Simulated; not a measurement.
Below is a relaxed structure of Cd₆Te. The cell was found from a proposed guess, not taken from experiment.

Computed with an electronic-structure code, DFT PBE, scalar-relativistic, plane waves, PAW. Cutoff 420 eV, Γ-centred mesh, Gaussian smearing, no spin polarisation.

```
CELL_PARAMETERS angstrom
4.50136 0.00000 0.00000
0.00000 4.50136 0.00000
0.00000 0.00000 8.94107
ATOMIC_POSITIONS crystal
Cd 0.00000 0.50000 0.74804
Cd 0.00000 0.00000 0.50000
Cd 0.50000 0.00000 0.74804
Cd 0.00000 0.50000 0.25196
Cd 0.50000 0.50000 0.50000
Cd 0.50000 0.00000 0.25196
Te 0.00000 0.00000 0.00000
```

The zero of energy is the elements' standard structures at the same level; no fitted shifts are applied.

Question: Find its symmetry and describe it.

Answer: P4/mmm (No. 123). Conventional cell: a = 4.501 Å, c = 8.941 Å. Around Cd on a site of symmetry 2mm lie 8 Cd at 3.16–3.18 Å and 2 Te at 3.18 Å; Cd on a site of symmetry 4/mmm is surrounded by 12 Cd at 3.16–3.18 Å; Cd on a second site of symmetry 4/mmm has 12 Cd at 3.16–3.18 Å; Te is surrounded by 8 Cd at 3.18 Å.

Question: What is its formation energy per atom?

Answer: −0.02 eV/atom. The formation energy is too near zero to say whether this cell lies below the elements.

Question: Is it a metal?

Answer: Yes, bands cross the Fermi level on the 8×8×4 mesh.

The last run used an 8×8×4 mesh (in the run's order of axes) for its 7-atom cell and Gaussian smearing of 0.10 eV. The k mesh leaves some 4 meV/atom of noise in the energy of each metallic cell. These runs have no spin–orbit coupling, which can matter for Te. The reference form of Te is held partly by dispersion forces, which this level lacks. A structure relaxed within its symmetry needn't be a true minimum.

Of two of the runs behind this (PBE cell relaxation; inputs of 7 atoms), the shorter needed 41 s of wall time and the longer 3.1 min, on one thread of Intel Xeon Platinum 8175M (Skylake/Cascade Lake). Launch command: `dft run input.yaml --threads 1 --pin off --max-ram 2560MiB --backend cpu --events-out ev --progress --plain --runs-dir out`. The hosts were shared, so the times are rough. The program was a development build.
